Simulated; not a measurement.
Pressure against volume in Zr4Si3

It was reached by relaxing an invented guess, and it needn't be the stable form of this composition.

Method: DFT PBE, scalar-relativistic, plane waves, PAW. Plane waves to 420 eV, a 6×6×6 mesh through Γ for the 14-atom cell and 0.10 eV Gaussian smearing; no spin polarisation.

```yaml
crystal:
  lattice:
    - [-4.06143, 4.06143, 4.06143]
    - [4.06143, -4.06143, 4.06143]
    - [4.06143, 4.06143, -4.06143]
  atoms:
    - { symbol: Zr, position: [0.50000, 0.00000, 0.86406] }
    - { symbol: Zr, position: [0.00000, 0.36406, 0.50000] }
    - { symbol: Zr, position: [0.86406, 0.50000, 0.00000] }
    - { symbol: Zr, position: [0.50000, 0.00000, 0.36406] }
    - { symbol: Zr, position: [0.13594, 0.13594, 0.13594] }
    - { symbol: Zr, position: [0.00000, 0.86406, 0.50000] }
    - { symbol: Zr, position: [0.36406, 0.50000, 0.00000] }
    - { symbol: Zr, position: [0.63594, 0.63594, 0.63594] }
    - { symbol: Si, position: [0.62500, 0.37500, 0.25000] }
    - { symbol: Si, position: [0.12500, 0.75000, 0.87500] }
    - { symbol: Si, position: [0.75000, 0.87500, 0.12500] }
    - { symbol: Si, position: [0.87500, 0.12500, 0.75000] }
    - { symbol: Si, position: [0.37500, 0.25000, 0.62500] }
    - { symbol: Si, position: [0.25000, 0.62500, 0.37500] }
```

The cell was set to several volumes, with shape and atoms relaxed at each where symmetry leaves them free. Pressure is positive in compression, and energies count from the lowest row. No row has a gap on its mesh.

| row | V (Å³/atom) | P (GPa) | ΔE (meV/atom) |
| --- | --- | --- | --- |
| 1 | 16.844 | 20.83 | 134.5 |
| 2 | 17.419 | ? | ? |
| 3 | 17.993 | 8.87 | 30.2 |
| 4 | 18.567 | 4.11 | 7.2 |
| 5 | 19.141 | 0.01 | 0.0 |
| 6 | 19.715 | -3.52 | 6.5 |
| 7 | 20.290 | -6.55 | 24.7 |
| 8 | 21.055 | -9.93 | 64.3 |

Task: Find B = −V·ΔP/ΔV from rows 4 and 6 and from rows 1 and 3, and from the two its slope B′ and its value B0 at zero pressure.

Result: Rows 4 and 6 give −(18.567 + 19.715)/2 × (-3.52 − (4.11))/(19.715 − 18.567) = 127.2 GPa at a mean pressure of 0.30 GPa. Rows 1 and 3 give −(16.844 + 17.993)/2 × (8.87 − (20.83))/(17.993 − 16.844) = 181.3 GPa at a mean pressure of 14.85 GPa. So B′ = (181.3 − 127.2)/(14.85 − (0.30)) = 3.72 and B0 = 127.2 − 3.72 × (0.30) = 126.1 GPa. A third-order Birch–Murnaghan fit to all the energies gives B0 = 126.4 GPa and B′ = 4.0.

Task: Estimate the pressure and energy of row 2.

Result: From row 5, V0 = 19.141 × (1 + (0.01)/126.1) = 19.143 Å³/atom. Murnaghan's form P = (B0/B′)·[(V0/V)^B′ − 1] gives (126.1/3.72) × [(19.143/17.419)^3.72 − 1] = 14.26 GPa; the computed pressure is 14.41 GPa, so the estimate is off by -0.15 GPa. The work of compression from row 3, with the mean of the two pressures, gives ΔE = 30.2 + (14.26 + 8.87)/2 × (17.993 − 17.419)/160.2 × 1000 = 71.6 meV/atom (1 eV/Å³ = 160.2 GPa); the computed value is 71.7 meV/atom.

All volumes keep the k mesh of the relaxed cell. A later test with randomly moved atoms came back to the same energy, though modes that don't fit the test's cell weren't probed.

Zr4Si3 stiffens steadily as it is squeezed and softens as it is stretched: the pressure rises to 8.87 GPa in row 3 but falls only to -6.55 GPa in row 7, at a nearly equal volume change. The cause is the overlap repulsion between filled shells and the kinetic energy of the confined electrons, which grow faster on compression than the bonding attraction. The bulk modulus lies above those of elemental zirconium and diamond-type silicon, probably because Zr d–Si p bonding adds to the metallic cohesion in a framework denser than silicon's open network.

The slope of 3.72 is an average over a wide pressure range, and it falls below the fitted 4.0 as expected if B′ declines under compression. A straight line for B(P) then runs too low between its end points, which explains the underestimated pressure in row 2. The energy there comes out closer partly because the trapezoid overestimates the work under a convex curve, offsetting the low pressure. Resistance to uniform compression doesn't establish hardness, which also depends on shear.

Wall times with 14 atoms in the input, where recorded: PBE cell relaxation (2 runs), 26 to 93 s each; PBE relaxation (7 runs), 51 s to 1.9 min each. They ran on one thread of Intel Xeon Platinum 8488C (Sapphire Rapids). Launch command: `dft run input.yaml --threads 1 --pin off --max-ram 2560MiB --backend cpu --events-out ev --progress --plain --runs-dir out`. Each time covers all that its run computed. The hosts were shared with other jobs. The program was a development build.
